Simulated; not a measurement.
SrGeO3 (cubic perovskite), relaxed with r2SCAN. It is cubic, Pm-3m (No. 221); a = 3.803 Å in the conventional setting, 11.00 Å³ an atom. Sr is surrounded by 12 O at 2.69 Å; Ge is surrounded by 6 O at 1.90 Å; O is surrounded by 2 Ge at 1.90 Å and 4 Sr at 2.69 Å.

```yaml
crystal:
  lattice:
    - [3.80282, 0.00000, 0.00000]
    - [0.00000, 3.80282, 0.00000]
    - [0.00000, 0.00000, 3.80282]
  atoms:
    - { symbol: Sr, position: [0.00000, 0.00000, 0.00000] }
    - { symbol: Ge, position: [0.50000, 0.50000, 0.50000] }
    - { symbol: O, position: [0.50000, 0.50000, 0.00000] }
    - { symbol: O, position: [0.50000, 0.00000, 0.50000] }
    - { symbol: O, position: [0.00000, 0.50000, 0.50000] }
```

4 runs of the program on this cell differ in the functional (and in the settings that go with it). Levels are in eV from each run's valence top; v1 is the last filled band, c1 the first empty one.

Run A, mean stress -5.8 GPa (compression positive):

| point | v5 | v3 | v1 | c1 | c2 | c3 |
| --- | --- | --- | --- | --- | --- | --- |
| Γ | -1.32 | -0.78 | -0.78 | 0.15 | 5.46 | 5.46 |
| X | -2.26 | -1.72 | -1.41 | 4.71 | 7.62 | 7.82 |
| M | -2.39 | -1.87 | -0.10 | 7.32 | 8.33 | 8.55 |
| R | -1.66 | 0.00 | 0.00 | 6.02 | 6.02 | 6.02 |

Run B, mean stress -1.1 GPa (compression positive):

| point | v5 | v3 | v1 | c1 | c2 | c3 |
| --- | --- | --- | --- | --- | --- | --- |
| Γ | -1.42 | -0.72 | -0.72 | 2.73 | 8.16 | 8.16 |
| X | -2.32 | -1.85 | -1.41 | 7.63 | 10.40 | 10.64 |
| M | -2.52 | -1.98 | -0.10 | 10.65 | 11.17 | 11.40 |
| R | -1.38 | 0.00 | 0.00 | 8.74 | 8.74 | 8.74 |

Run C, mean stress -1.0 GPa (compression positive):

| point | v5 | v3 | v1 | c1 | c2 | c3 |
| --- | --- | --- | --- | --- | --- | --- |
| Γ | -1.42 | -0.72 | -0.72 | 2.01 | 7.41 | 7.41 |
| X | -2.30 | -1.84 | -1.40 | 6.86 | 9.63 | 9.88 |
| M | -2.50 | -1.97 | -0.09 | 9.86 | 10.39 | 10.63 |
| R | -1.39 | 0.00 | 0.00 | 7.97 | 7.97 | 7.97 |

Run D, mean stress +0.3 GPa (compression positive):

| point | v5 | v3 | v1 | c1 | c2 | c3 |
| --- | --- | --- | --- | --- | --- | --- |
| Γ | -1.40 | -0.73 | -0.73 | 2.27 | 7.69 | 7.69 |
| X | -2.30 | -1.82 | -1.41 | 7.12 | 9.92 | 10.15 |
| M | -2.49 | -1.96 | -0.10 | 10.07 | 10.66 | 10.90 |
| R | -1.42 | 0.00 | 0.00 | 8.26 | 8.26 | 8.26 |

Task: Match the runs to LDA, HSE06, DDH-PBE0, PBE0.

Result: A is LDA, B is PBE0, C is HSE06, D is DDH-PBE0. In order of the gap: LDA 0.15, HSE06 2.01, DDH-PBE0 2.27, PBE0 2.73 eV.

No spin polarisation and no zero-point or thermal motion; the cell was built from a prototype and may be hypothetical.

Spin-orbit coupling is left out.

The program warns that its thresholds are loose for a hybrid's stress.

The meshes of the hybrids are coarse, so their gaps aren't converged to the digits shown.

Run times: 8 timed runs behind this (inputs of 5 atoms) took 0.49 to 15 s of wall time each (median 5.5 s), on 4 threads of Intel Xeon 6975P-C (Granite Rapids). Of these: LDA single point, 0.49 s; PBE band structure, 0.69 s; PBE relaxation, 2.8 s; r2SCAN relaxation, 3.4 s; PBE0 single point, 8.8 s; HSE06 single point, 9 s. Launch command: `dft run input.yaml --threads 4 --pin off --max-ram 7372MiB --backend cpu --events-out ev --progress --plain --runs-dir out`. Each time covers all that its run computed. The hosts were shared, so the times are rough. The program was a development build.
